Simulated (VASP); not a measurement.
# InAs (P6_3/mmc) in VASP: further runs

One crystal, InAs, is run at these levels: PBE+D3(BJ); tasks: single point.

Program: VASP 6.6.1. These are calculated values, not measurements. Logs are shortened: lines on timing, memory, paths and dates and some standing lists are left out, and cuts for length are marked.

## (1) The crystal as given

It takes space group P6_3/mmc (No. 194, hexagonal). The conventional cell has a = 4.449 Å, b = 4.449 Å, c = 6.842 Å, α = 90.00°, β = 90.00°, γ = 120.00°. In (site symmetry -6m2) is surrounded by 3 As at 2.57 Å. As (site symmetry -6m2) is surrounded by 3 In at 2.57 Å.

The cell was built by a generator and needn't be a form met in nature.

## (2) Single point, PBE+D3(BJ)

File INCAR:

```
PREC = Accurate
ENCUT = 520
EDIFF = 1E-7
ISMEAR = 0
SIGMA = 0.1
LREAL = F
LASPH = T
NELM = 100
ALGO = Fast
ISIF = 2
LWAVE = F
LCHARG = T
GGA = PE
IVDW = 12
LELF = T
LVHAR = T
NBANDS = 26
```

File KPOINTS:

```
Automatic mesh
0
Gamma
  12 12 6
```

File POSCAR:

```
InAs
1.0
    4.4488439899      0.0000000000      0.0000000000
   -2.2244219949      3.8528119127      0.0000000000
    0.0000000000      0.0000000000      6.8415974723
In As
2 2
Direct
    0.0000000000      0.0000000000      0.7500000000
    0.0000000000      0.0000000000      0.2500000000
    0.6666666667      0.3333333333      0.7500000000
    0.3333333333      0.6666666667      0.2500000000
```

Potentials or basis: VASP PAW PBE potentials, release 64 (In_d, As).

On the command line:

```bash
cat potpaw_PBE.64/In_d/POTCAR potpaw_PBE.64/As/POTCAR > POTCAR
mpirun -np 1 vasp_std > vasp.out
```

OUTCAR:

```text
PREC = Accurate
   ENCUT = 520
   EDIFF = 1E-7
   ISMEAR = 0
   LREAL = F
   LASPH = T
   NELM = 100
   ISIF = 2
   GGA = PE
   IVDW = 12
 IVDW          = 12

 ion  position               nearest neighbor table
   1  0.000  0.000  0.750-   3 2.57   3 2.57   3 2.57   2 3.42   2 3.42
   2  0.000  0.000  0.250-   4 2.57   4 2.57   4 2.57   1 3.42   1 3.42
   3  0.667  0.333  0.750-   1 2.57   1 2.57   1 2.57
   4  0.333  0.667  0.250-   2 2.57   2 2.57   2 2.57

  LATTYP: Found a hexagonal cell.
 ALAT       =     4.4488439899
 C/A-ratio  =     1.5378371298

  Lattice vectors:

 A1 = (   4.4488439899,   0.0000000000,   0.0000000000)
 A2 = (  -2.2244219949,   3.8528119127,   0.0000000000)
 A3 = (   0.0000000000,   0.0000000000,   6.8415974723)

Analysis of symmetry for initial positions (statically):
=====================================================================
 Subroutine PRICEL returns:
 Original cell was already a primitive cell.

 Routine SETGRP: Setting up the symmetry group for a
 hexagonal supercell.

 Subroutine GETGRP returns: Found 24 space group operations
 (whereof 12 operations were pure point group operations)
 out of a pool of 24 trial point group operations.

The static configuration has the point symmetry D_3d.
 The point group associated with its full space group is D_6h.

Analysis of symmetry for dynamics (positions and initial velocities):
=====================================================================
 Subroutine PRICEL returns:
 Original cell was already a primitive cell.

 Routine SETGRP: Setting up the symmetry group for a
 hexagonal supercell.

 Subroutine GETGRP returns: Found 24 space group operations
 (whereof 12 operations were pure point group operations)
 out of a pool of 24 trial point group operations.

The dynamic configuration has the point symmetry D_3d.
 The point group associated with its full space group is D_6h.

 Subroutine INISYM returns: Found 24 space group operations
 (whereof 12 operations are pure point group operations),
 and found     1 'primitive' translations

----------------------------------------------------------------------------------------

                                     Primitive cell

  volume of cell :     117.2688

  direct lattice vectors                    reciprocal lattice vectors
     4.448843990  0.000000000  0.000000000     0.224777493  0.129775346  0.000000000
    -2.224421995  3.852811913  0.000000000     0.000000000  0.259550692  0.000000000
     0.000000000  0.000000000  6.841597472     0.000000000  0.000000000  0.146164694

  length of vectors
     4.448843990  4.448843990  6.841597472     0.259550692  0.259550692  0.146164694

  position of ions in fractional coordinates (direct lattice)
     0.000000000  0.000000000  0.750000000
     0.000000000  0.000000000  0.250000000
     0.666666667  0.333333333  0.750000000
     0.333333333  0.666666667  0.250000000

  ion indices of the primitive-cell ions
   primitive index   ion index
                 1           1
                 2           2
                 3           3
                 4           4

----------------------------------------------------------------------------------------

 KPOINTS: Automatic mesh

Automatic generation of k-mesh.
 Grid dimensions read from file:
 generate k-points for:   12   12    6

 Generating k-lattice:

  Cartesian coordinates                     Fractional coordinates (reciprocal lattice)
     0.018731458  0.010814612  0.000000000     0.083333333 -0.000000000  0.000000000
     0.000000000  0.021629224  0.000000000     0.000000000  0.083333333  0.000000000
     0.000000000  0.000000000  0.024360782     0.000000000  0.000000000  0.166666667

  Length of vectors
     0.021629224  0.021629224  0.024360782

  Shift w.r.t. Gamma in fractional coordinates (k-lattice)
     0.000000000  0.000000000  0.000000000

 Subroutine IBZKPT returns following result:
 ===========================================

 Found     76 irreducible k-points:

 Following reciprocal coordinates:
            Coordinates               Weight
  0.000000  0.000000  0.000000      1.000000
  0.083333  0.000000  0.000000      6.000000
  0.166667 -0.000000  0.000000      6.000000
  0.250000  0.000000  0.000000      6.000000
  0.333333  0.000000  0.000000      6.000000
  0.416667 -0.000000  0.000000      6.000000
[... 16 lines left out ...]
  0.250000  0.000000  0.166667     12.000000
  0.333333  0.000000  0.166667     12.000000
 [... further k-points ...]
   k-points           NKPTS =     76   k-points in BZ     NKDIM =     76   number of bands    NBANDS=     26
   number of dos      NEDOS =    301   number of ions     NIONS =      4
   total plane-waves  NPLWV =  69984
   dimension x,y,z NGX =    36 NGY =   36 NGZ =   54
   dimension x,y,z NGXF=    72 NGYF=   72 NGZF=  108
   ions per type =               2   2
   NGX,Y,Z   is equivalent  to a cutoff of  13.45, 13.45, 13.12 a.u.
   NGXF,Y,Z  is equivalent  to a cutoff of  26.91, 26.91, 26.24 a.u.
 SYSTEM =  unknown system
   PREC   = accura    normal or accurate (medium, high low for compatibility)
   ISTART =      0    job   : 0-new  1-cont  2-samecut
   ICHARG =      2    charge: 1-file 2-atom 10-const
   ISPIN  =      1    spin polarized calculation?
   LNONCOLLINEAR =      F non collinear calculations
   LSORBIT =      F    spin-orbit coupling
   LASPH  =      T    aspherical Exc in radial PAW
   ENCUT  =  520.0 eV  38.22 Ry    6.18 a.u.   8.27  8.27 12.72*2*pi/ulx,y,z
   NELM   =    100;   NELMIN=  2; NELMDL= -5     # of ELM steps
   EDIFF  = 0.1E-06   stopping-criterion for ELM
   LREAL  =      F    real-space projection
   EDIFFG = 0.1E-05   stopping-criterion for IOM
   NSW    =      0    number of steps for IOM
   IBRION =     -1    ionic relax: 0-MD 1-quasi-New 2-CG
   NFREE  =      0    steps in history (QN), initial steepest desc. (CG)
   ISIF   =      2    stress and relaxation
   ISYM   =      2    0-nonsym 1-usesym 2-fastsym
   POTIM  = 0.5000    time-step for ionic-motion
   TEBEG  =    0.0;   TEEND  =   0.0 temperature during run
   PSTRESS=    0.0 pullay stress
   NELECT =      36.0000    total number of electrons
   NUPDOWN=      -1.0000    fix difference up-down
   EMIN   =  10.00;   EMAX   =-10.00  energy-range for DOS
   EFERMI =   0.00;   METHOD = LEGACY
   ISMEAR =     0;   SIGMA  =   0.10  broadening in eV -4-tet -1-fermi 0-gaus
   EFERMI_NEDOS =   21; number of points for ismear=-14 and -15
   IALGO  =     68    algorithm
   IMIX   =      4    mixing-type and parameters
     AMIX     =   0.40;   BMIX     =  1.00
     AMIX_MAG =   1.60;   BMIX_MAG =  1.00
  volume/ion in A,a.u.               =      29.32       197.84
  Fermi-wavevector in a.u.,A,eV,Ry     =   1.104371  2.086958 16.594133  1.219634
  Thomas-Fermi vector in A             =   2.240842
   LORBIT       =      0    0 simple, 1 ext, 2 COOP (PROOUT), +10 PAW based schemes
   GGA     = PE    functional components
   LHFCALC =     F    Hartree Fock is set to
   AEXX    =    0.0000 exact exchange contribution
   IVDW    =    12    specifies the selected vdW correction
   LEPSILON=     F    determine dielectric tensor
   LRPA    =     F    only Hartree local field effects (RPA)
 non-spin polarized calculation
 RMM-DIIS sequential band-by-band and
 Gauss-broadening in eV      SIGMA  =   0.10
  energy-cutoff  :      520.00
  volume of cell :      117.27
 maximum number of plane-waves:      3198
 NGX is ok and might be reduce to    36
   NGX = 17   NGY = 17   NGZ = 25

 number of electron      36.0000013 magnetization

 Free energy of the ion-electron system (eV)
  ---------------------------------------------------
  ext. energy  EPLUGINS =         0.00000000
  ---------------------------------------------------
  free energy    TOTEN  =       -13.47460510 eV

  energy without entropy =      -13.46965602  energy(sigma->0) =      -13.47213056

 E-fermi :   4.2626     XC(G=0):  -8.9549

 val. band max:        4.2178278261   @ k =   0.2500   0.0833   0.0000
 cond. band min:       4.2904800332   @ k =   0.0833   0.0000   0.3333
 fundamental gap:      0.0726522071
 Fermi energy:         4.2626123690

 k-point     1 :       0.0000    0.0000    0.0000
  band No.  band energies     occupation
      1     -10.9366      2.00000
      2     -10.7514      2.00000
      3     -10.7185      2.00000
      4     -10.7185      2.00000
      5     -10.7047      2.00000
      6     -10.7047      2.00000
[... 18 lines left out ...]
     25       8.2938      0.00000
     26      10.1856      0.00000

 k-point     2 :       0.0833    0.0000    0.0000
  band No.  band energies     occupation
      1     -10.9327      2.00000
      2     -10.7619      2.00000
      3     -10.7144      2.00000
      4     -10.7092      2.00000
      5     -10.7047      2.00000
      6     -10.7009      2.00000
[... 18 lines left out ...]
     25       8.6032      0.00000
     26      10.4656      0.00000

 k-point     3 :       0.1667   -0.0000    0.0000
  band No.  band energies     occupation
      1     -10.9221      2.00000
      2     -10.7786      2.00000
      3     -10.7197      2.00000
      4     -10.7033      2.00000
      5     -10.6905      2.00000
      6     -10.6808      2.00000
[... 18 lines left out ...]
     25       9.3347      0.00000
     26      10.6390      0.00000

 k-point     4 :       0.2500    0.0000    0.0000
  band No.  band energies     occupation
      1     -10.9077      2.00000
      2     -10.7936      2.00000
      3     -10.7355      2.00000
      4     -10.6879      2.00000
      5     -10.6762      2.00000
      6     -10.6756      2.00000
[... 18 lines left out ...]
     25      10.2517      0.00000
     26      10.3116      0.00000
[... 496 lines left out ...]
      1     -10.9099      2.00000
      2     -10.7833      2.00000
      3     -10.7197      2.00000
      4     -10.7024      2.00000
      5     -10.6914      2.00000
      6     -10.6882      2.00000
[... 18 lines left out ...]
     25       9.2236      0.00000
     26       9.9055      0.00000

 k-point    23 :       0.2500    0.0000    0.1667
  band No.  band energies     occupation
      1     -10.8959      2.00000
      2     -10.7962      2.00000
      3     -10.7343      2.00000
      4     -10.6872      2.00000
      5     -10.6771      2.00000
      6     -10.6696      2.00000
[... 18 lines left out ...]
     25       9.7309      0.00000
     26      10.1718      0.00000

 k-point    24 :       0.3333    0.0000    0.1667
  band No.  band energies     occupation
      1     -10.8825      2.00000
      2     -10.8056      2.00000
      3     -10.7502      2.00000
      4     -10.6752      2.00000
      5     -10.6718      2.00000
      6     -10.6627      2.00000
[... 18 lines left out ...]
     25      10.3591      0.00000
     26      10.8850      0.00000

 [... further k-points ...]

------------------------ aborting loop because EDIFF is reached ----------------------------------------

 Edisp (eV)   -1.22545

 E8    (eV) :    -0.5707

  FORCE on cell =-STRESS in cart. coord.  units (eV):
  Direction    XX          YY          ZZ          XY          YZ          ZX
  --------------------------------------------------------------------------------------
  -------------------------------------------------------------------------------------
  Total       0.03113     0.03113    -0.01958     0.00000     0.00000    -0.00000
  in kB       0.42528     0.42528    -0.26749     0.00000     0.00000    -0.00000
  external pressure =        0.19 kB  Pullay stress =        0.00 kB

 VOLUME and BASIS-vectors are now :
 -----------------------------------------------------------------------------
  energy-cutoff  :      520.00
  volume of cell :      117.27
      direct lattice vectors                 reciprocal lattice vectors
     4.448843990  0.000000000  0.000000000     0.224777493  0.129775346  0.000000000
    -2.224421995  3.852811913  0.000000000     0.000000000  0.259550692  0.000000000
     0.000000000  0.000000000  6.841597472     0.000000000  0.000000000  0.146164694

 POSITION                                       TOTAL-FORCE (eV/Angst)
 -----------------------------------------------------------------------------------
      0.00000      0.00000      5.13120         0.000000     -0.000000     -0.000000
      0.00000      0.00000      1.71040        -0.000000      0.000000     -0.000000
      2.22442      1.28427      5.13120         0.000000      0.000000      0.000000
     -0.00000      2.56854      1.71040        -0.000000      0.000000     -0.000000
 -----------------------------------------------------------------------------------
    total drift:                                0.000000     -0.000000      0.000000

  FREE ENERGIE OF THE ION-ELECTRON SYSTEM (eV)
  ---------------------------------------------------
  free  energy   TOTEN  =       -14.7000573054 eV

  energy  without entropy=      -14.6951082227  energy(sigma->0) =      -14.69758276
```

Wall time 5.2 min (1 thread of Intel Xeon Platinum 8259CL at 2.50GHz (Skylake/Cascade Lake), shared host); peak memory 0.39 GiB.

Results:

- Free energy: -14.7001 eV
- Pressure: 0.0 GPa
- Band gap on the k mesh: none (metal or under the smearing width)
- Dispersion energy per atom: -0.306 eV

Levels at points of the mesh, in eV from the Fermi level:
```tsv
k point	band 15	band 16	band 17	band 18	band 19	band 20	band 21	band 22
(0.00, 0.00, 0.00)	-1.39	-1.39	-1.25	-1.25	-0.52	0.22	3.53	3.71
(0.50, 0.00, 0.00)	-2.94	-2.07	-1.67	-1.37	0.57	1.08	1.31	5.91
(0.00, 0.00, 0.50)	-1.30	-1.30	-1.30	-1.30	-0.53	-0.53	3.64	3.64
(0.50, 0.00, 0.50)	-2.54	-2.54	-0.91	-0.91	0.56	0.56	2.92	2.92
```

## (3) Single point, PBE+D3(BJ)

This run uses another cell than the first one, of 29.17 Å³/atom, 0.995 times its volume.

File INCAR:

```
  ALGO = Fast
  EDIFF = 1E-6
  ENCUT = 520
  GGA = PE
  ISIF = 2
  ISMEAR = 0
  IVDW = 12
  LASPH = True
  LCHARG = False
  LREAL = False
  LWAVE = False
  NBANDS = 26
  NELM = 100
  PREC = Accurate
  SIGMA = 0.1
```

File KPOINTS:

```
k-points
0
Gamma
  12 12 8
```

File POSCAR:

```
InAs
1.0
    4.4530675051      0.0000000000      0.0000000000
   -2.2265337525      3.8564695842      0.0000000000
    0.0000000000      0.0000000000      6.7950922195
In As
2 2
Direct
    0.0000000000      0.0000000000      0.7500000000
    0.0000000000      0.0000000000      0.2500000000
    0.6666666667      0.3333333333      0.7500000000
    0.3333333333      0.6666666667      0.2500000000
```

Potentials or basis: VASP PAW PBE potentials, release 64 (In_d, As).

On the command line:

```bash
cat potpaw_PBE.64/In_d/POTCAR potpaw_PBE.64/As/POTCAR > POTCAR
mpirun -np 1 vasp_std > vasp.out
```

It took 6.8 min on 1 thread of Intel Xeon Platinum 8488C (Sapphire Rapids), shared host; peak memory 0.42 GiB.

The run converged. Its results:

```yaml
Free_energy: -14.6991 eV
Pressure: 0.0 GPa
Band_gap_on_the_k_mesh: none (metal or under the smearing width)
Dispersion_energy_per_atom: -0.308 eV
```

Levels at points of the mesh, in eV from the Fermi level:
| k point | band 15 | band 16 | band 17 | band 18 | band 19 | band 20 | band 21 | band 22 |
| --- | --- | --- | --- | --- | --- | --- | --- | --- |
| (0.00, 0.00, 0.00) | -1.41 | -1.41 | -1.26 | -1.26 | -0.52 | 0.26 | 3.49 | 3.70 |
| (0.50, 0.00, 0.00) | -2.96 | -2.05 | -1.70 | -1.39 | 0.55 | 1.06 | 1.31 | 6.02 |
| (0.00, 0.00, 0.50) | -1.31 | -1.31 | -1.31 | -1.31 | -0.52 | -0.52 | 3.62 | 3.62 |
| (0.50, 0.00, 0.50) | -2.54 | -2.54 | -0.93 | -0.93 | 0.56 | 0.56 | 2.96 | 2.96 |
